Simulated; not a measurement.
## Energy ranking of Zr2SiC2 structures

The calculation used DFT PBE, scalar-relativistic, plane waves, PAW. All cells share a 420 eV cutoff and Γ-centred k meshes spaced at most about 0.3 Å⁻¹ (about 0.25 or finer for metals, 2π included). No spin polarisation.

Energies over the elements count from the elements' standard structures at the same level, with no fitted energy shifts.

All energies are static (0 K, no zero-point motion). Larger cells and other orderings weren't all tried, so the list isn't exhaustive. The reference form of C is held partly by dispersion forces, which this level lacks.

Invented guesses were relaxed alike, and ends that match in structure were merged. ΔE counts from the first row. Coordination counts C atoms around Si and Zr (those within 1.25 times the shortest such distance or 1.15 times the sum of covalent radii; the shortest distance is added where it is long for a bond). The ends were matched against large subsets of the Crystallography Open Database and the Materials Project, so a missing match doesn't prove that a structure is unreported.

| # | reached from | type and space group | atoms | Å³/atom | coordination | ΔE (meV/atom) | gap on mesh (eV) | in databases |
| --- | --- | --- | --- | --- | --- | --- | --- | --- |
| 1 | a relaxed cell, shaken at random and relaxed again | P1 (No. 1) | 5 | 15.7 | Zr 4, Si 2 | 0 | 0.00 | no match |
| 2 | Dy2GaNi2 type (Immm) | Immm (No. 71) | 5 | 12.3 | Zr 6, Si 4 | 129 | 0.00 | no match |
| 3 | random cell | I4/mmm (No. 139) | 5 | 15.6 | Zr 4, Si 2 | 143 | 0.00 | no match |
| 4 | random cell | P-3m1 (No. 164) | 5 | 16.6 | Zr 3, Si 2 | 461 | 0.00 | no match |
| 5 | YbGe2Pd2 type (I4/mmm) | I4/mmm (No. 139) | 5 | 16.6 | Zr 4, Si 8 from 3.2 Å | 554 | 0.00 | no match |
| 6 | random cell | P6/mmm (No. 191) | 5 | 16.6 | Zr 2, Si 6 from 2.7 Å | 2068 | 0.00 | no match |

The lowest: Space group P1 (No. 1), triclinic, a = 3.902 Å, b = 3.940 Å, c = 6.204 Å, α = 107.4°, β = 91.5°, γ = 118.1°. Zr on its first site has 4 C at 2.22–2.36 Å, 1 Si at 2.70 Å and 2 Si at 2.90–3.04 Å; around Zr on its second site lie 4 C at 2.21–2.33 Å and 2 Si at 2.73–2.79 Å; Si has 2 C at 1.88 Å and 6 Zr at 2.70–3.16 Å; around C on its first site lie 1 Si at 1.88 Å and 4 Zr at 2.22–2.33 Å; C on its second site is surrounded by 1 Si at 1.88 Å and 4 Zr at 2.21–2.36 Å. Its energy over the elements is −0.30 eV/atom. It lies below the elements, which doesn't yet make it stable against other compounds or structures. An observed structure of this formula, if there is one, may be missing.

```yaml
crystal:
  lattice:
    - [3.90236, 0.00000, 0.00000]
    - [-1.85462, 3.47640, 0.00000]
    - [-0.15754, -2.18812, 5.80327]
  atoms:
    - { symbol: Zr, position: [0.22961, 0.45417, 0.20022] }
    - { symbol: Zr, position: [0.75538, 0.55184, 0.80018] }
    - { symbol: Si, position: [0.05493, 0.97821, 0.50061] }
    - { symbol: C, position: [0.08676, 0.22135, 0.81764] }
    - { symbol: C, position: [0.87332, 0.79443, 0.18135] }
```

The second: Space group Immm (No. 71), orthorhombic, a = 3.101 Å, b = 5.466 Å, c = 7.256 Å. Zr is surrounded by 6 C at 2.49–2.62 Å, 2 Si at 2.70 Å, 1 Zr at 2.83 Å, 2 Si at 3.08 Å and 6 Zr at 3.10–3.24 Å; Si has 4 C at 2.08 Å, 4 Zr at 2.70 Å and 4 Zr at 3.08 Å; C has 2 Si at 2.08 Å and 6 Zr at 2.49–2.62 Å. Counting C atoms around Si and Zr, the first has Zr 4, Si 2 and the second has Zr 6, Si 4. Shaken at random and relaxed again, row 4 falls into row 1, 0.46 eV/atom lower, so it is a saddle point or a shallow minimum. Cells without such a test can be saddle points. Some candidate types were left out of the draw beforehand, so a known form may be missing.
